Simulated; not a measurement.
The cell below belongs to a search over invented structures; it isn't taken from experiment.

Input and command of a plane-wave DFT calculation:

```yaml
crystal:
  lattice:
    - [-1.48743371, 2.48811194, 2.50922536]
    - [1.48743371, -2.48811194, 2.50922536]
    - [1.48743371, 2.48811194, -2.50922536]
  atoms:
    - { symbol: Fe, position: [0.29110194, 0.5, 0.79110194], spin: 4.0 }
    - { symbol: Fe, position: [0.70889806, 0.5, 0.20889806], spin: 4.0 }
    - { symbol: Ni, position: [0.0, 0.0, 0.0], spin: 2.0 }
basis:
  ecutwfc: 420
kpoints:
  mp_grid: { grid: [6, 6, 6] }
hamiltonian:
  xc: pbe
scf:
  occupations: { method: gaussian, width: 0.1 }
  lower_state_search: "off"
output:
  forces: true
  stress: true
  eigenvalues: true
  populations: true
magnetization:
  spin_polarized: true
relax:
  adjacent_minimum: "off"
  f_tol: 0.04
  max_steps: 70
  cell: { stress_tol: 0.4 }
```

```bash
dft run input.yaml --threads 4 --pin off --max-ram 8192MiB --backend cpu --events-out ev --progress --plain --runs-dir out
```

Processor: Intel(R) Xeon(R) Processor @ 2.70GHz, 4 threads, on a host shared with other jobs.

Question: Estimate time, memory and problem size.

Answer: About 89 s, peak memory 0.48 GiB. It solves 36 bands at 46 k points (after reduction by symmetry) with about 693 plane waves (on the last cell), in 211 SCF iterations over 22 ionic steps.
